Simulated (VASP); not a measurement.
TePt: optical spectrum with PBE

TePt:

```
Pt Te
1.0
     3.95488    0.00000    0.00000
    -1.97744    3.42502    0.00000
     0.00000    0.00000    3.85976
Pt Te
1 1
Direct
  0.00000 0.00000 0.00000
  0.66667 0.33333 0.50000
```

Measurements of this composition are mostly on another form, of space group No. 166.

```
Program                : VASP 6.6.1
Task                   : optical spectrum
Functional             : PBE
Potentials or basis    : VASP PAW PBE potentials, release 64 (Pt, Te)
Cutoff                 : 520 eV
k mesh                 : 8 × 8 × 7
Occupations            : gaussian, width 0.02 eV
Spin                   : no spin polarisation
Further INCAR settings : ALGO = Fast; EDIFF = 1e-06; NBANDS = 40
```

* Pressure: -11.8 GPa
* Band gap on the k mesh: none (metal or under the smearing width)

Stress tensor (GPa, compression positive):
```
-10.10   0.00   0.00
  0.00 -10.10   0.00
  0.00   0.00 -15.22
```

Levels at points of the mesh, in eV from the Fermi level:
| k point | band 6 | band 7 | band 8 | band 9 | band 10 | band 11 |
| --- | --- | --- | --- | --- | --- | --- |
| (0.00, 0.00, 0.00) | -2.09 | -1.48 | 0.42 | 0.89 | 0.89 | 6.11 |
| (0.50, 0.00, 0.00) | -2.20 | -1.44 | -1.13 | 1.45 | 2.39 | 5.41 |

Dielectric function (mean over the directions given):
```
energy (eV)  real part  imaginary part
       0.26      60.16            4.55
       0.68      47.01           75.30
       1.19       2.06           43.66
       1.70       1.20           21.87
       2.21       1.46           17.72
       2.72      -4.64           16.69
       3.23      -2.62           11.95
       3.74      -3.31           12.42
       4.26      -3.88            6.70
       4.77      -2.94            5.31
       5.28      -2.05            3.48
       5.79       0.51            4.50
       6.30      -2.04            4.38
       6.81      -0.88            3.98
       7.23      -0.89            2.84
       7.75      -1.45            3.05
       8.26      -0.18            2.38
       8.77      -0.32            2.83
       9.28      -0.34            3.21
       9.79      -0.78            2.38
      10.30      -1.10            2.49
      10.81      -0.64            2.01
      11.32      -1.00            1.81
      11.83      -0.43            1.24
      12.34      -0.27            1.13
      12.85      -0.19            1.36
      13.36      -0.14            1.02
      13.79       0.11            1.01
      14.30       0.11            1.30
      14.81      -0.15            1.24
      15.32      -0.14            1.07
      15.83       0.04            0.89
      16.34       0.09            0.74
      16.85       0.09            0.85
      17.36       0.17            0.66
      17.87       0.16            0.79
      18.38       0.07            0.70
      18.89       0.16            0.65
      19.41       0.31            0.50
      19.92       0.31            0.49
```

Run time: 55 s on 1 thread of Intel(R) Xeon(R) Platinum 8488C (Sapphire Rapids), with other jobs on the host, peak memory 0.25 GiB.

Caveat: spectra need much finer meshes, so this one isn't converged; independent-particle spectra lack excitons; the intraband (Drude) part of a metal's response may be missing. The run has no spin-orbit coupling, so splittings on Pt, Te are missing.
